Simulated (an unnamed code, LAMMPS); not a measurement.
# Which site? a vacancy of O in glassy 67P2O5-33BaO (mol %) (128 atoms), part 2 of 3

At which site of glassy 67P2O5-33BaO (mol %) (128 atoms) does a vacancy of O cost least, and what about the site decides it?

unnamed code; Kohn-Sham DFT, PBE, PAW (set soft_2), plane waves.

The cell: 32 P, 8 Ba and 88 O. The quench rate of 200 K/ps far exceeds what a furnace or splat quench reaches. The network of bonds at the start is that of the classical potential that made the cell. The Brillouin zone is sampled at Γ only, in a cell whose shortest periodic width is 12 Å. The levels lack spin–orbit coupling.

So far. Step 2 (Single point at the start): The r.m.s. force at the start is 1.3 eV/Å. Step 3 (Relaxation): The relaxation was stopped at its limit after 66 steps, 20.3 eV below its start, with a largest force component of 0.22 eV/Å.

### 4. Single point at the relaxed geometry

The electronic structure is read at the final geometry, in a run of its own.

input.yaml

```yaml
crystal:
  lattice:
    - [12.43542, 0.0, 0.0]
    - [0.0, 12.43542, 0.0]
    - [0.0, 0.0, 12.43542]
  atoms:
    - { symbol: P, position: [0.62105, 0.36815, 0.61081] }
    - { symbol: P, position: [0.70269, 0.64163, 0.7829] }
    - { symbol: P, position: [0.18921, 0.7077, 0.98707] }
    - { symbol: P, position: [0.79797, 0.21358, 0.53619] }
    - { symbol: P, position: [0.64258, 0.7599, 0.41269] }
    - { symbol: P, position: [0.47412, 0.82037, 0.67729] }
    [... 116 atom lines left out ...]
    - { symbol: O, position: [0.86707, 0.58864, 0.51661] }
    - { symbol: O, position: [0.59378, 0.34294, 0.72623] }
    - { symbol: O, position: [0.5945, 0.63739, 0.70294] }
    - { symbol: O, position: [0.44793, 0.20411, 0.1738] }
    - { symbol: O, position: [0.84705, 0.12134, 0.90917] }
    - { symbol: O, position: [0.48113, 0.58253, 0.27121] }
kpoints:
  mp_grid: { grid: [1, 1, 1] }
hamiltonian:
  xc: pbe
scf:
  occupations: { method: fixed }
output:
  forces: true
  stress: true
  populations: true
  dos:
    method: { smearing: { sigma: 0.1 } }
    de: 0.1
    projected: { site_lists: { Ba: [Ba], O: [O], P: [P] } }
  eigenvalues: true
  write_density: true
  write_potential: true
  volumetric_format: npy
  elf: true
```

Launch:

```bash
> dft run input.yaml --threads 8 --pin off --max-ram 15872MiB --backend cpu --events-out ev --progress --plain --runs-dir out
```

Numbers of over 12 decimals in the logs are rounded to 6 here.

Output:

```text
[...]
Crystal: 128 atoms, lattice volume = 1923.009 Å³
Basis set: ecut = 420 eV, 37529 PW (Γ), exchange–correlation on 180×180×180 points (8 copies of the dense FFT grid, shifted against one another)
Bands: 512, of which v1, the nominal top of the filled ones, is band 384 counted from 1 (383 counted from 0)
Symmetry: 1 space group operations
[...]
k-points: 1
[...]
SCF iter   1: F=—  HF=-121773.800326 eV  |F-HF|=—  |Δ(HF+E_count)|=         —  Δρ=3.18e-3  dr2=2.17e-1  ethr=1.77e-3  ⟨swp⟩=7.0  Hψ=2205  notcnv=0  defer=126
[...]
SCF iter  10: F=-121773.803448 eV  HF=-121773.803448 eV  |F-HF|=2.91e-8  |Δ(HF+E_count)|=   3.24e-8  Δρ=1.61e-6  dr2=4.23e-8  ethr=1.30e-11  ⟨swp⟩=32.0  Hψ=6650  notcnv=0
SCF 1 converged in 10 iterations: F = -121773.803448 eV  dr2 = 4.23e-8
[...]
WARN: The input density's exchange-correlation potential varies sharply where the density is thin. Do not read a vacuum level from v_tot or v_xc, or from such a field of the output density. On a cell that repeats whose density bears no net charge and no dipole along the vacuum's axis use v_es (v_loc + v_h of the components); [...]
SCF converged after 10 iterations
Free energy (F): -121773.803448 eV
[...]
Internal energy: -121773.803448 eV  (E = F + TS)
E sigma→0 (E₀):  -121773.803448 eV
Fermi energy:    3.517112 eV
[...]
--- Forces (eV/Å), atoms counted from 1 ---
  atom   1  P      0.00145442    -0.00564013    -0.01618679
  atom   2  P      0.01724802    -0.00131684     0.02537542
  atom   3  P      0.02628874    -0.00717429    -0.05446503
  atom   4  P      0.02108426    -0.01655407     0.06792143
  atom   5  P     -0.01826821    -0.01251243     0.01711031
  atom   6  P      0.00378058     0.03542525     0.01849720
  atom   7  P     -0.03796474    -0.01239864     0.02146994
  atom   8  P      0.03347300    -0.02386902    -0.00121559
  atom   9  P     -0.01244003     0.03687189     0.03654129
  atom  10  P     -0.00065576    -0.02314029    -0.01173282
  atom  11  P      0.00759099    -0.00963660    -0.01068506
  atom  12  P     -0.05982523     0.03872276    -0.02376994
  atom  13  P      0.10102832     0.05946453    -0.06485333
  atom  14  P      0.03146725    -0.06425532     0.03143523
[...]
atom 127  O     -0.21379264    -0.05589005     0.06106209
  atom 128  O     -0.00983716     0.01229485    -0.00420249
  max |Σ_I F_I| component: 3.99e-5 eV/Å
--- Stress (GPa, compression-positive) ---
        1.570674       0.243468       0.033474
        0.243469       0.423983       0.307412
        0.033475       0.307411      -0.910611
  P = ⅓ Tr σ = 0.3613 GPa (3.613 kbar)
--- Band table (eV) ---
[...]
--- Löwdin populations: 128 sites ---
  site symbol       q [e]
     0      P      2.8162
     1      P      2.8627
     2      P      2.7085
[...]
127      O      6.7338
  spilling = 0.017658 (of n_electrons = 768.000000)
```

The job ended after 29 s (8 threads of Arm Neoverse V2, shared host; peak memory 2.9 GiB).

The program notes that the exchange-correlation potential is rough where the density is thin.

Numbers from this run:

* free energy: -121773.8034 eV
* free energy per atom: -951.3578 eV/atom
* SCF cycles: 10
* pressure: 0.3613 GPa
* r.m.s. force component: 0.02755 eV/Å
* longest force: 0.2293 eV/Å
* Fermi energy: 3.517 eV
* gap (highest filled to lowest empty level): 3.724 eV
* spilling of the projection: 0.01766

Neighbours are counted within 2.11 Å (O-P), 3.43 Å (O-Ba), the cutoffs taken from the relaxation.

Length of the force by element and coordination:

```csv
element,coordination,atoms,mean length of the force (eV/Å),spread,least,most
Ba,all,8,0.0283,0.0132,0.0098,0.0537
Ba,6,2,0.0308,0.0054,0.0255,0.0362
Ba,7,4,0.0328,0.0149,0.012,0.0537
Ba,8,2,0.0169,0.0072,0.0098,0.0241
O,all,88,0.0327,0.0312,0.005,0.229
O,1,8,0.0184,0.0092,0.005,0.0327
O,2,64,0.0361,0.0354,0.0063,0.229
O,3,14,0.0265,0.01,0.0105,0.0472
O,4,2,0.0227,0.0071,0.0156,0.0299
P,all,32,0.0488,0.0295,0.0129,0.134
P,4,30,0.05,0.03,0.0129,0.134
P,5,2,0.0309,0.0102,0.0207,0.0411
```

Density of states as counts of states in windows of 1 eV (from the Fermi level), total and the larger projections:

```csv
from (eV),to (eV),total,O p,P p,O s,Ba p
-18,-17,27.7,0.9,5.6,20.7,0.1
-17,-16,0.5,0.0,0.1,0.4,0.0
-16,-15,0.0,0.0,0.0,0.0,0.0
-15,-14,0.6,0.3,0.1,0.1,0.0
-14,-13,4.5,2.6,0.6,0.5,0.0
-13,-12,10.8,6.1,1.4,1.2,0.1
-12,-11,16.2,6.2,1.6,1.0,5.9
-11,-10,55.5,12.2,3.2,1.4,37.0
-10,-9,20.7,12.6,4.2,0.9,1.8
-9,-8,19.7,13.3,4.8,0.6,0.2
-8,-7,3.9,2.7,0.6,0.4,0.0
-7,-6,28.2,20.1,2.8,3.6,0.2
-6,-5,63.0,46.9,5.6,7.1,0.5
-5,-4,72.4,59.3,5.2,5.0,0.5
-4,-3,69.4,61.2,2.8,2.8,0.4
-3,-2,80.3,72.9,3.2,1.3,0.4
-2,-1,87.8,82.1,2.5,0.5,0.3
-1,0,42.3,40.5,0.5,0.1,0.1
0,1,0.9,0.9,0.0,0.0,0.0
1,3,0.0,0.0,0.0,0.0,0.0
3,4,2.0,0.2,0.2,0.5,0.0
4,5,8.1,1.2,1.2,1.3,0.0
```

With fixed occupations the program's Fermi level is the highest filled level; weight inside the gap is the broadening of levels at its edges.

Between -26 and -18 eV lie 162 more states.

The levels nearest the highest filled one (over half full), pooled over k-points and spins:

```csv
level less the highest filled one (eV),occupation
-0.335,2
-0.319,2
-0.297,2
-0.160,2
-0.151,2
0,2
3.72,0
4.22,0
4.63,0
4.83,0
4.96,0
5.06,0
```

Valence density in the ac plane at fractional y = 0.208, with atoms of P and Ba and O within 0.2 Å of it. It is the smooth field of the valence electrons, not physical close to the nuclei.

Values in e/Å³, 13 rows by 16 columns, each cell a mean:
```
0.4 0.1 0.4 1.1 0.5 0.2 0.1 0.1 0.4 0.7 0.1 0.0 0.0 0.1 0.2 0.7
0.4 0.1 1.5 4.5 0.7 0.1 0.1 0.3 0.5 0.2 0.0 0.0 0.0 0.1 0.3 0.6
0.4 0.1 0.2 0.4 0.1 0.0 0.1 0.9 1.3 0.5 0.0 0.0 0.0 0.0 0.1 0.3
0.2 0.5 1.0 0.7 0.1 0.2 0.2 0.4 0.6 0.2 0.0 0.0 0.0 0.0 0.0 0.1
0.1 0.9 0.8 1.1 0.2 1.1 1.7 0.3 0.1 0.0 0.0 0.1 0.2 0.1 0.3 0.2
0.1 0.2 0.6 0.3 0.1 0.4 0.8 0.5 0.3 0.1 0.0 0.3 0.5 0.8 3.9 2.0
0.1 0.1 0.5 0.7 0.1 0.5 1.0 0.5 0.3 0.1 0.0 0.3 1.1 0.7 1.0 0.5
0.4 0.2 0.7 0.9 0.2 1.3 2.3 0.3 0.0 0.0 0.0 0.9 4.9 1.2 0.1 0.3
0.4 0.1 0.1 0.1 0.1 0.1 0.2 0.0 0.0 0.0 0.0 0.2 0.6 0.2 0.1 0.3
0.1 0.0 0.0 0.1 0.3 0.3 0.3 0.3 0.1 0.4 1.3 0.3 0.0 0.0 0.0 0.0
0.1 0.1 0.0 0.1 0.5 0.4 2.2 4.5 0.8 1.4 4.4 0.8 0.0 0.0 0.0 0.0
0.1 0.0 0.0 0.4 1.7 0.7 0.6 1.2 0.7 0.7 0.5 0.1 0.0 0.0 0.0 0.0
0.1 0.0 0.0 0.3 1.1 0.3 0.0 0.1 1.0 2.1 0.3 0.0 0.0 0.0 0.0 0.1
```
Columns run along a (12.4 Å), rows up along c (12.4 Å). Atoms in or near the plane, at fractional coordinates: P at (0.80, 0.54), P at (0.32, 0.19), Ba at (0.16, 0.66), O at (0.78, 0.41), O at (0.20, 0.89), O at (0.65, 0.20), O at (0.92, 0.56), O at (0.45, 0.17).

Electrostatic potential energy in the ac plane at fractional y = 0.208, with atoms of P and Ba and O within 0.2 Å of it. With pseudopotentials it is smooth inside the atoms' cores, unlike the true potential.

Ten even steps from '0' (-43 eV) to '9' (11 eV), each cell a mean:
```
89999998877889999997689999999999888
78999954577899999999999999999998765
68999610278999988778899999999998644
89999854699999875434689999999998766
99999999999999863212578999999999999
99988778899999874323688999999999999
99864335789999987666889999999999999
98731012589987898888999999999999999
98731012589853588899999999988999999
99864335789976544789999998644675469
99988788999985000379999997200031038
99999999999985100479999997200165579
88999867999975556789999998633689999
77899856999842389999999997202799887
56789999999976799999999998314899876
67889999999999999999999999989999876
88999999999999999999999999999999988
99999999987668899999998899999999999
99999999851004655899841269999999999
99999999840002200365530169999999999
99999999863236522420025799999999999
99999999744788988620027999999999999
99999999745899999863368999999999999
99999999888899999984269999999999999
```
Columns run along a (12.4 Å; values clipped at the 3rd and 97th percentile), rows up along c (12.4 Å). Atoms in or near the plane, at fractional coordinates: P at (0.80, 0.54), P at (0.32, 0.19), Ba at (0.16, 0.66), O at (0.78, 0.41), O at (0.20, 0.89), O at (0.65, 0.20), O at (0.92, 0.56), O at (0.45, 0.17).

The highest filled and lowest empty levels differ by 3.72 eV (at Γ alone); a semilocal functional tends to put such gaps too low. In a disordered cell it changes from sample to sample, and tail or defect levels can set it.

(Part 2 of 3 ends here.)

[Logs are printed without paths, hosts, clocks, repeated set-up lines and the standing remarks that a program may print on its own settings, such as how far it seeks lower states.]

[Hosts, paths, dates, database ids (printed as entryN), source tags and the programs' standing remarks are cut or masked in the printed files.]
